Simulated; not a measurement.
The calculation used DFT PBE, scalar-relativistic, plane waves, PAW. All cells share a 420 eV cutoff and Γ-centred k meshes spaced about 0.3 Å⁻¹ or finer (0.25 for metals, 2π included). No spin polarisation.

Temperature and zero-point effects are left out.

Two relaxed structures of NaHf3NbBi3:

A.

```
Na Hf Nb Bi
1.0
     3.23849    1.86974    5.30496
    -3.23849    1.86974    5.30496
     0.00000   -3.73949    5.30496
Na Hf Nb Bi
1 3 1 3
Direct
  0.50000 0.50000 0.50000
  0.50000 0.50000 0.00000
  0.00000 0.50000 0.50000
  0.50000 0.00000 0.50000
  0.00000 0.00000 0.00000
  0.00000 0.00000 0.50000
  0.50000 0.00000 0.00000
  0.00000 0.50000 0.00000
```

B.

```
Na Hf Nb Bi
1.0
     3.38265    1.95297    4.81392
    -3.38265    1.95297    4.81392
     0.00000   -3.90595    4.81392
Na Hf Nb Bi
1 3 1 3
Direct
  0.00000 0.00000 0.00000
  0.50000 0.50000 0.00000
  0.00000 0.50000 0.50000
  0.50000 0.00000 0.50000
  0.50000 0.50000 0.50000
  0.00000 0.00000 0.50000
  0.50000 0.00000 0.00000
  0.00000 0.50000 0.00000
```

Question: Which would you expect to be lower, and how large is the difference?

Answer: B is lower, by 192 meV/atom. A has space group R-3m (No. 166), 24.1 Å³/atom and no gap on its mesh; B has space group R-3m (No. 166), 23.9 Å³/atom and no gap. Counting all near atoms (those within 1.25 times the shortest distance at each site), A and B both have Na 12, Hf 12, Nb 12, Bi 12. Even the lower one lies +0.17 eV/atom against the reference forms of the elements (uncorrected), so neither is stable at this level. Both come from invented guesses.

These runs have no spin–orbit coupling, which can matter for Bi and Hf.

Wall time of the runs, where recorded: PBE cell relaxation (6 runs, 8 atoms), 27 s to 7.2 min each on one thread; PBE phonon run, 12 min on 3 threads. They ran on Arm Neoverse V1. Launch command of the longest: `dft run input.yaml --threads 3 --pin off --max-ram 7680MiB --backend cpu --events-out ev --progress --plain --runs-dir out`. This isn't a like-for-like benchmark. The hosts were shared, so the times are rough. The program was a development build.
